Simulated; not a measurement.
Theory: DFT PBE, scalar-relativistic, plane waves, PAW. All cells share a 420 eV cutoff and Γ-centred k meshes spaced about 0.3 Å⁻¹ or finer (0.25 for metals, 2π included). No spin polarisation.

Relaxed structures of Si2P, with energies over the first row. Coordination counts P atoms around Si (those within 1.25 times the shortest such distance or 1.15 times the sum of covalent radii; a plus sign parts nearer from farther groups; the shortest distance is added where it is long for a bond; a slash parts the counts of unlike sites).

| # | form | sites | V (Å³/atom) | coordination | ΔE (meV/atom) |
| --- | --- | --- | --- | --- | --- |
| 1 | P-3m1 | Si 2d, 2d; P 2d | 22.4 | Si 3/4 from 4.0 Å | 0 |
| 2 | R-3m | Si 6c, 6c; P 6c | 22.9 | Si 3/3+3 from 3.9 Å | 1 |

A further structure, relaxed alike:

```cif
data_structure
_symmetry_space_group_name_H-M 'P-3m1'
_symmetry_Int_Tables_number 164
_cell_length_a 3.4762
_cell_length_b 3.4762
_cell_length_c 4.5017
_cell_angle_alpha 90.000
_cell_angle_beta 90.000
_cell_angle_gamma 120.000
_cell_volume 47.11
loop_
_atom_site_label
_atom_site_type_symbol
_atom_site_symmetry_multiplicity
_atom_site_Wyckoff_symbol
_atom_site_fract_x
_atom_site_fract_y
_atom_site_fract_z
_atom_site_occupancy
Si1 Si 2 d 0.66667 0.33333 0.82319 1
P1 P 1 b 0.00000 0.00000 0.50000 1
```

Question: Place it among the others.

Answer: It is the highest, 243 meV/atom above row 1, with space group P-3m1 (No. 164) and 15.7 Å³/atom; it is of the anti-cadmium iodide type. Counting P atoms around Si, this cell has Si 3 and row 1 has Si 3/4 from 4.0 Å. Row 1 holds Si–Si nets (shortest 2.29 Å); in this cell the shortest Si–Si distance is 2.56 Å, near bonding range too. Si is surrounded by 3 P at 2.48 Å and 3 Si at 2.56 Å; P has 6 Si at 2.48 Å.

Weakly bound directions are ill-defined at this level, which has no dispersion term (P-3m1 at 22.4 Å³/atom, R-3m), and this can change margins and order among such cells. In P-3m1 at 15.7 Å³/atom an odd number of electrons in the primitive cell allows no gap without spin; a larger cell or a magnetic state could open one. With atoms moved at random, row 1 and row 2 came back. The further cell had no clear such test and can be a saddle point.

Wall time of the runs, where recorded: PBE cell relaxation (3 runs, 3 to 6 atoms), 16 to 65 s each on one thread; PBE phonon run, 3.4 min on 3 threads. They ran on Intel Xeon Platinum 8488C (Sapphire Rapids). Launch command of the longest: `dft run input.yaml --threads 3 --pin off --max-ram 7680MiB --backend cpu --events-out ev --progress --plain --runs-dir out`. This isn't a like-for-like benchmark. The hosts were shared with other jobs. The program was a development build.
